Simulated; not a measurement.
Computed with an electronic-structure code, DFT PBE, scalar-relativistic, plane waves, PAW. The screen uses 420 eV, coarse Γ-centred meshes (up to 0.6 Å⁻¹ on the start cell), Gaussian smearing of 0.2 eV, tolerances of 0.08 eV/Å and 0.8 GPa and 16 steps at most, with the symmetry of each start kept. No spin polarisation. Energies are free energies per atom, good to about 0.1 eV/atom between metallic cells, end volumes are rough, and groups of ends are read at 0.1 Å.

Two unrelaxed guesses for Te₂Mo₂Pt:

A.

```
Te Mo Pt
1.0
     4.30000    0.00000    0.00000
    -2.15000    3.72391    0.00000
     0.00000    0.00000    7.20000
Te Mo Pt
2 2 1
Direct
  0.66667 0.33333 0.75000
  0.33333 0.66667 0.25000
  0.33333 0.66667 0.63000
  0.66667 0.33333 0.37000
  0.00000 0.00000 0.00000
```

B.

```
Te Mo Pt
1.0
     4.59834    0.00000    0.00000
    -2.29917    3.98228    0.00000
     0.00000    0.00000    7.10786
Te Mo Pt
2 2 1
Direct
  0.33333 0.66667 0.64647
  0.66667 0.33333 0.35353
  0.33333 0.66667 0.25545
  0.66667 0.33333 0.74455
  0.00000 0.00000 0.00000
```

Question: Does the order of the two change on relaxation?

Answer: As given, A is lower by 0.21 eV/atom. Relaxed, B is lower by 0.28 eV/atom, so the order turns round. A goes from P-3m1 at 23.1 Å³/atom to P-3m1 at 21.8 Å³/atom and gains 0.31 eV/atom. B goes from P-3m1 at 26.0 Å³/atom to P-3m1 at 26.6 Å³/atom and gains 0.80 eV/atom. The closest pair in A goes from Te–Mo at 2.63 Å to Mo–Mo at 2.57 Å. The closest pair in B goes from Te–Mo at 2.74 Å to Mo–Pt at 2.66 Å. At the end: counting Te atoms around Mo and Pt (those within 1.25 times the shortest such distance or 1.15 times the sum of covalent radii, 1.27 where that leaves under three; the shortest distance is added where it exceeds 1.18 times the sum of covalent radii), A has Mo 4, Pt 6 and B has Mo 4, Pt 6 from 3.3 Å.

Weakly bound directions are ill-defined at this level, which has no dispersion term (P-3m1 at 26.6 Å³/atom), and this can change margins and order among such cells. Spin–orbit coupling, which can matter for Pt and Te, is left out.

Timing: of two of the runs behind this (PBE cell relaxation; inputs of 5 atoms), the shorter took 19 s of wall time and the longer 25 s, on one thread of Intel Xeon 6975P-C (Granite Rapids). Launch command: `dft run input.yaml --threads 1 --pin off --max-ram 2560MiB --backend cpu --events-out ev --progress --plain --runs-dir out`. The hosts were shared, so the times are rough. The program was a development build.
